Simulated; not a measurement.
Input (lattice in Å, positions in fractions of it; a bare `kind: paw` takes the build's default datasets)
```yaml
crystal:
  lattice:
    - [-0.005862, 0.06274, 3.500735]
    - [5.172072, 0.011165, -0.008553]
    - [0.011165, 5.270194, 0.091538]
  atoms:
    - { symbol: Gd, position: [0.04683, 0.220748, 0.134132], spin: -7.0 }
    - { symbol: Gd, position: [0.051437, 0.696691, 0.636033], spin: 7.0 }
    - { symbol: B, position: [0.558387, 0.555996, 0.991859] }
    - { symbol: B, position: [0.538593, 0.851537, 0.243789] }
    - { symbol: B, position: [0.561694, 0.087157, 0.756056] }
    - { symbol: B, position: [0.544614, 0.350684, 0.497182] }
    - { symbol: C, position: [0.532668, 0.369249, 0.797858] }
    - { symbol: C, position: [0.550051, 0.050373, 0.476583] }
    - { symbol: C, position: [0.519107, 0.864825, 0.961167] }
    - { symbol: C, position: [0.537221, 0.562902, 0.294399] }
kpoints:
  mp_grid: { grid: [3, 2, 2] }
hamiltonian:
  xc: pbe
  pseudopotentials:
    kind: paw
    paw:
      B: "pseudopotentials/pbe/paw/dft_paw_generated_hard_1/B.paw"
      C: "pseudopotentials/pbe/paw/dft_paw_generated_hard_1/C.paw"
      Gd: "pseudopotentials/pbe/paw/dft_paw_generated_hard_1/Gd.paw"
scf:
  occupations: { method: fermi_dirac, width: 0.15 }
output:
  forces: true
  stress: true
magnetization:
  spin_polarized: true
```

All numbers below come from PBE, plane waves, PAW datasets (generated hard set).

Problem. Does this run converge?

Solution. Yes, in 12 iterations. It ends with a net moment of -0.01 μB.

With an open f shell the self-consistent state may not be the lowest one.
